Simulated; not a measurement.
**Trial structures of CaCu3C2: starts and ends**

These are results of DFT PBE, scalar-relativistic, plane waves, PAW, not measurements. All cells share a 420 eV cutoff and Γ-centred k meshes spaced at most about 0.3 Å⁻¹ (about 0.25 or finer for metals, 2π included). No spin polarisation in the final relaxations.

Each guess was relaxed in cell and atoms at zero pressure, within the symmetry of its start. These are static total energies at zero pressure. Coordination counts C atoms around Ca and Cu (those within 1.25 times the shortest such distance or 1.15 times the sum of covalent radii; the shortest distance is added where it is long for a bond; a slash parts the counts of unlike sites).

| guess | made from | start group | V start (Å³/atom) | end group | V end (Å³/atom) | coordination at the end | gap on mesh (eV) | E over the lowest end (meV/atom) |
| --- | --- | --- | --- | --- | --- | --- | --- | --- |
| 1 | MgSc3Ru2 type | P4/mmm | 16.9 | P4/mmm | 12.7 | Ca 2, Cu 4/8 from 2.8 Å | 0 | 526 |
| 2 | AlSi3W2 type | P4mm | 12.7 | ? | ? | ? | ? | ? |
| 3 | TbSi2Rh3 type | P6/mmm | 14.4 | P6/mmm | 11.8 | Ca 6 from 3.0 Å, Cu 4 | 0 | 0 |
| 4 | random cell | I4/mmm | 15.5 | I4/mmm | 16.7 | Ca 8 from 3.2 Å, Cu 2/8 from 3.2 Å | 0 | 396 |

Guess 2 as it starts:

```yaml
crystal:
  lattice:
    - [3.12379, 0.00000, 0.00000]
    - [0.00000, 3.12379, 0.00000]
    - [0.00000, 0.00000, 7.80808]
  atoms:
    - { symbol: Ca, position: [0.50000, 0.50000, 0.16816] }
    - { symbol: Cu, position: [0.00000, 0.00000, 0.66665] }
    - { symbol: Cu, position: [0.00000, 0.00000, 0.33671] }
    - { symbol: Cu, position: [0.50000, 0.50000, 0.83578] }
    - { symbol: C, position: [0.00000, 0.00000, 0.98798] }
    - { symbol: C, position: [0.50000, 0.50000, 0.50472] }
```

Problem. Fill in the missing row: what does this guess relax into, and where does it rank?

Solution. It ends in space group P4mm (No. 99), with a = 2.929 Å, c = 8.663 Å, 12.4 Å³/atom and no gap. It lies 0.33 eV/atom over the lowest end, above guess 3 and below guess 4. Counting C atoms around Ca and Cu, this end has Ca 5, Cu 1/4 and the lowest (guess 3) has Ca 6 from 3.0 Å, Cu 4.

```cif
data_structure
_symmetry_space_group_name_H-M 'P4mm'
_symmetry_Int_Tables_number 99
_cell_length_a 2.9290
_cell_length_b 2.9290
_cell_length_c 8.6631
_cell_angle_alpha 90.000
_cell_angle_beta 90.000
_cell_angle_gamma 90.000
_cell_volume 74.32
loop_
_atom_site_label
_atom_site_type_symbol
_atom_site_symmetry_multiplicity
_atom_site_Wyckoff_symbol
_atom_site_fract_x
_atom_site_fract_y
_atom_site_fract_z
_atom_site_occupancy
Ca1 Ca 1 b 0.50000 0.50000 0.15096 1
Cu1 Cu 1 a 0.00000 0.00000 0.69115 1
Cu2 Cu 1 a 0.00000 0.00000 0.41476 1
Cu3 Cu 1 b 0.50000 0.50000 0.85363 1
C1 C 1 a 0.00000 0.00000 0.93457 1
C2 C 1 b 0.50000 0.50000 0.45494 1
```

Energies over the elements count from the elements' standard structures at the same level, with no fitted energy shifts.

Problem. Is the lowest end bound against the elements?

Solution. No: its formation energy is +0.73 eV/atom. A positive value: parting into the elements would lower its energy.

A magnetic state wasn't ruled out in cells without spin, among them P6/mmm, P4mm, I4/mmm, P4/mmm. The reference form of C is held partly by dispersion forces, which this level lacks. Cells relaxed within their symmetry can be saddle points. A lower structure may well exist outside this small set. Some types were kept out of the candidates beforehand, so the set may lack a known form.

Cost: 4 of the runs behind this (PBE cell relaxation; inputs of 6 atoms) took 1.8 to 3.7 min of wall time each, on one thread of Arm Neoverse V1. Launch command: `dft run input.yaml --threads 1 --pin off --max-ram 2560MiB --backend cpu --events-out ev --progress --plain --runs-dir out`. The hosts were shared, so the times are rough. The program was a development build.
